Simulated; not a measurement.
# Notes on MnCd

```xyz
2
Lattice="3.2852 0.0752 -0.0180 0.0752 3.4092 -0.0247 -0.0181 -0.0249 3.2998" Properties=species:S:1:pos:R:3 pbc="T T T"
Cd    0.0398    0.0504    0.3233
Mn    1.9236    1.9240    1.6796
```

Single point with PBE, no spin polarisation. Cutoff 420 eV, PAW datasets, 6×5×6 (shifted by 0, 0.5, 0 steps) k mesh, fermi-dirac filling (width 0.0263 eV).

Charges: Bader charges in e: Mn +0.21, Cd -0.21. In the mean Mn gives up most and Cd takes most.
Formation energy: 1.22 eV an atom against the elements' usual phases (free molecules for gases, crystals otherwise, with no correction for O₂ or N₂), so at this geometry it isn't bound against them. Relaxing would lower it.
Forces: The largest is on Mn2 (and as large on other atoms): 1.41 eV/Å, components (-0.79, -0.50, 1.05). It makes 161° with the line to a nearest neighbour, Cd1 at 2.59 Å, pointing away from it.
At the Fermi level: It is a metal, with about 7.3 states/eV a cell as the mean within 0.25 eV of the Fermi level, mostly Mn d (95 %).

Origin: a cell with a point defect, so it need not be a known compound. Caveats: no spin polarisation, so a magnetic state may lie lower; the k mesh is coarse if the cell is a metal.

Timing: the run behind this (2 atoms in its input) took 19 s on 2 threads (processor not recorded). The program was a development build.
